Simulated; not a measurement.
Put Nd₂AlO in Fd-3m (No. 227): Nd on 16d; Al on 8a; O on 8b.

The calculation used DFT PBE, scalar-relativistic, plane waves, PAW, and for the lanthanide a 4f-in-core norm-conserving potential. Cutoff 660 eV, Γ-centred mesh, Gaussian smearing, no spin polarisation.

The zero of energy is the elements' standard structures at the same level (O₂ as a molecule); no fitted shifts are applied.

**Question.** Predict the relaxed structure.

**Answer.**

Space group Fd-3m:1 (No. 227). a = 10.352 Å, b = 10.352 Å, c = 10.352 Å, α = 90.00°, β = 90.00°, γ = 90.00°
```
atom  site  symmetry       x       y       z
  Nd   16d      .-3m  0.1250  0.6250  0.1250
  Al    8a      -43m  0.2500  0.2500  0.2500
   O    8b      -43m  0.2500  0.7500  0.2500
```

Nd is surrounded by 2 O at 2.24 Å, 6 Nd at 3.66 Å and 6 Al at 4.29 Å; Al is surrounded by 12 Nd at 4.29 Å, 4 Al at 4.48 Å and 4 O at 4.48 Å; O has 4 Nd at 2.24 Å, 4 Al at 4.48 Å and 4 O at 4.48 Å.

**Question.** Where does its energy lie, and is it a metal?

**Answer.** The energy over the elements is −0.67 eV/atom and the gap on the 6×6×6 mesh of the 8-atom cell is 0 eV (a metal).

The last run used Gaussian smearing of 0.10 eV. A structure relaxed within its symmetry needn't be a true minimum. Another cell of Nd2AlO relaxed alike, in P-6m2, lies 0.54 eV/atom lower, so this cell isn't the stable form at this level.

The lanthanide is trivalent by construction, without f bands, f moments or other valences. The reference runs of the other elements, and any phases without the lanthanide, used 420 eV, which shifts energies against them by under 10 meV/atom. The lanthanide's reference is the lowest of its hcp, dhcp and fcc cells.

Wall times, where recorded: PBE single point (8 atoms), 8.1 s; PBE cell relaxation (3 runs, 4 to 8 atoms), 58 s to 4.2 min each. They ran on one thread of Intel Xeon Platinum 8488C (Sapphire Rapids). Launch command: `dft run input.yaml --threads 1 --pin off --max-ram 2560MiB --backend cpu --events-out ev --progress --plain --runs-dir out`. This isn't a like-for-like benchmark. The hosts were shared with other jobs. The program was a development build.
